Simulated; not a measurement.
All numbers below come from DFT PBE, scalar-relativistic, plane waves, PAW. All cells share a 420 eV cutoff and Γ-centred k meshes spaced about 0.3 Å⁻¹ or finer (0.25 for metals, 2π included). No spin polarisation.

All energies are static (0 K, no zero-point motion).

Two forms of SnTe3 were relaxed alike.

A.

```cif
data_structure
_symmetry_space_group_name_H-M 'P4/mmm'
_symmetry_Int_Tables_number 123
_cell_length_a 4.4910
_cell_length_b 4.4910
_cell_length_c 6.5244
_cell_angle_alpha 90.000
_cell_angle_beta 90.000
_cell_angle_gamma 90.000
_cell_volume 131.59
loop_
_atom_site_label
_atom_site_type_symbol
_atom_site_symmetry_multiplicity
_atom_site_Wyckoff_symbol
_atom_site_fract_x
_atom_site_fract_y
_atom_site_fract_z
_atom_site_occupancy
Sn1 Sn 1 a 0.00000 0.00000 0.00000 1
Te1 Te 1 c 0.50000 0.50000 0.00000 1
Te2 Te 1 d 0.50000 0.50000 0.50000 1
Te3 Te 1 b 0.00000 0.00000 0.50000 1
```

B.

```cif
data_structure
_symmetry_space_group_name_H-M 'P4/mmm'
_symmetry_Int_Tables_number 123
_cell_length_a 6.3966
_cell_length_b 6.3966
_cell_length_c 3.1554
_cell_angle_alpha 90.000
_cell_angle_beta 90.000
_cell_angle_gamma 90.000
_cell_volume 129.11
loop_
_atom_site_label
_atom_site_type_symbol
_atom_site_symmetry_multiplicity
_atom_site_Wyckoff_symbol
_atom_site_fract_x
_atom_site_fract_y
_atom_site_fract_z
_atom_site_occupancy
Sn1 Sn 1 b 0.00000 0.00000 0.50000 1
Te1 Te 2 e 0.50000 0.00000 0.50000 1
Te2 Te 1 d 0.50000 0.50000 0.50000 1
```

Question: Which placement of the atoms is lower in energy, and by how much?

Answer: A is lower, by 51 meV/atom. The two share one framework of sites and differ in which element sits where. A has space group P4/mmm (No. 123), 32.9 Å³/atom and no gap on its mesh; B has space group P4/mmm (No. 123), 32.3 Å³/atom and no gap. Counting Te atoms around Sn (those within 1.25 times the shortest such distance or 1.15 times the sum of covalent radii), A has Sn 6 and B has Sn 4. In A, Sn has 6 Te at 3.18–3.26 Å; Te on its first site is surrounded by 4 Sn at 3.18 Å and 2 Te at 3.26 Å; around Te on its second site lie 6 Te at 3.18–3.26 Å; 1 more site not described. In B, Sn is surrounded by 2 Sn at 3.16 Å and 4 Te at 3.20 Å; around Te on a site of symmetry mmm lie 4 Te at 3.16–3.20 Å and 2 Sn at 3.20 Å; Te on a site of symmetry 4/mmm is surrounded by 6 Te at 3.16–3.20 Å. Both come from invented guesses.

These runs have no spin–orbit coupling, which can matter for Te.

Wall-clock times, where recorded: PBE cell relaxation (12 runs, 4 to 8 atoms), 9.7 s to 3.6 min each on one thread; PBE phonon run, 3.5 min on 3 threads. They ran on Intel Xeon 6975P-C (Granite Rapids). Launch command of the longest: `dft run input.yaml --threads 1 --pin off --max-ram 2560MiB --backend cpu --events-out ev --progress --plain --runs-dir out`. The times give a sense of scale, and aren't a controlled comparison. The hosts were shared with other jobs. The program was a development build.
